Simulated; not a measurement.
# Is this Ga4Sb3As stable against decomposition?

The calculation used DFT PBE, scalar-relativistic, plane waves, PAW. All cells share a 420 eV cutoff and Γ-centred k meshes spaced at most about 0.3 Å⁻¹ (about 0.25 or finer for metals, 2π included). No spin polarisation.

The zero of energy is the elements' standard structures at the same level; no fitted shifts are applied.

Temperature and zero-point effects are left out. The k mesh leaves some 4 meV/atom of noise in the energy of each metallic cell. These runs have no spin–orbit coupling, which can matter for Sb. The reference form of As is held partly by dispersion forces, which this level lacks.

The competitors are the elements and 5 reference phases of this chemical system (from databases or known types: Ga2SbAs, GaAs, GaSb, GaSb3, SbAs), relaxed at the same level; other known phases may be missing.

The candidate was reached from: Sb and As ordered on zinc blende sites.

```xyz
8
Lattice="4.3139 0.0000 0.0000 0.0000 8.6289 0.0000 0.0000 0.0000 6.0926" Properties=species:S:1:pos:R:3 pbc="T T T"
Ga    0.0000    6.5886    0.0521
Ga    2.1569    4.3145    3.0948
Ga    0.0000    2.0403    0.0521
Ga    2.1569    0.0000    2.8998
Sb    2.1569    6.5346    4.5685
Sb    0.0000    4.3145    1.5223
Sb    2.1569    2.0943    4.5685
As    0.0000    0.0000    1.5199
```

The lowest competing mixture at this composition:

```tsv
phase	space group	source	share of atoms	ΔE_f (eV/atom)
GaAs	F-43m (No. 216)	COD	0.2500	-0.352
GaSb	F-43m (No. 216)	Materials Project	0.7500	-0.166
```

Task: What are the hull's energy here, the candidate's formation energy and its margin?

Result: The hull lies at -0.212 eV/atom, the weighted sum of the last column. The candidate has -0.197 eV/atom, which is 15 meV/atom above it (16 meV/atom from unrounded values). The candidate matches no cell in the subsets of the Crystallography Open Database and the Materials Project at hand. Such a margin is small enough for a metastable phase. Whether it is a true minimum wasn't tested by phonons.
